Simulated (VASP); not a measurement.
Nb2SnSe:

```
Nb Sn Se
1.0
     4.02979    0.00000    0.00000
     0.00000    2.08797    5.35527
     0.00000   -2.08797    5.35527
Nb Sn Se
2 1 1
Direct
  0.50000 0.58099 0.58099
  0.00000 0.41730 0.41730
  0.00000 0.14206 0.14206
  0.50000 0.85965 0.85965
```

The cell was built by a generator and needn't be a form met in nature.

```yaml
Program: VASP 6.6.1
Task: relaxation of cell and atoms
Functional: PBE
Potentials_or_basis: VASP PAW PBE potentials, release 64 (Nb_sv, Sn_d, Se)
Cutoff: 520 eV
k_mesh: 4 × 4 × 4
Occupations: gaussian, width 0.15 eV
Spin: no spin polarisation
```

At the start: pressure -5.9 GPa; volume 22.53 Å³/atom.

Where does the relaxation end?

Over 17 steps the energy falls by 257.8 meV/atom and the volume is 20.22 Å³/atom (-10.2 %); space group Amm2 (No. 38, to 0.05 Å).

The path:
| step | energy change (eV) | largest force (eV/Å) | pressure (GPa) | volume (Å³) |
| --- | --- | --- | --- | --- |
| 1 | 0.0000 | 0.8217 | -5.94 | 90.12 |
| 2 | -0.3237 | 0.9106 | 5.38 | 79.54 |
| 3 | -0.3398 | 0.9493 | 4.10 | 80.58 |
| 4 | -0.5512 | 0.5251 | 2.12 | 79.96 |
| 5 | -0.5673 | 0.6388 | 2.00 | 79.82 |
| 6 | -0.7177 | 0.8971 | -2.87 | 82.31 |
| 7 | -0.7457 | 1.0023 | -3.82 | 82.88 |
| 8 | -0.8674 | 1.0085 | -1.32 | 81.02 |
| 9 | -0.8827 | 0.9795 | -0.57 | 80.57 |
| 10 | -0.8769 | 0.9744 | 1.18 | 79.66 |
| 11 | -0.8868 | 0.9825 | 0.05 | 80.30 |
| 12 | -0.9421 | 0.7021 | 0.69 | 79.90 |
| 13 | -0.9793 | 0.5193 | 2.14 | 79.39 |
| 14 | -1.0187 | 0.2541 | -0.98 | 81.38 |
| 15 | -1.0195 | 0.2609 | -1.13 | 81.48 |
| 16 | -1.0304 | 0.0982 | 0.00 | 80.98 |
| 17 | -1.0310 | 0.0773 | 0.23 | 80.89 |

Final structure:
```
Nb Sn Se
1.0
     4.57081    0.00000    0.00000
     0.00000    1.71273    5.16612
     0.00000   -1.71273    5.16612
Nb Sn Se
2 1 1
Cartesian
  2.2854 0.0000 5.9437
  0.0000 0.0000 4.2842
  0.0000 0.0000 1.4054
  2.2854 0.0000 9.0311
```

Caveat: the k mesh is coarse (spacing up to 0.40 Å⁻¹), so the values aren't converged.

Cost: the PBE cell relaxation behind this (4 atoms in its input) needed 12 min on one MPI rank of Intel Xeon Platinum 8175M (Skylake/Cascade Lake). Launch command: `mpirun -np 1 vasp_std > vasp.out`. The host was shared, so the time is rough.
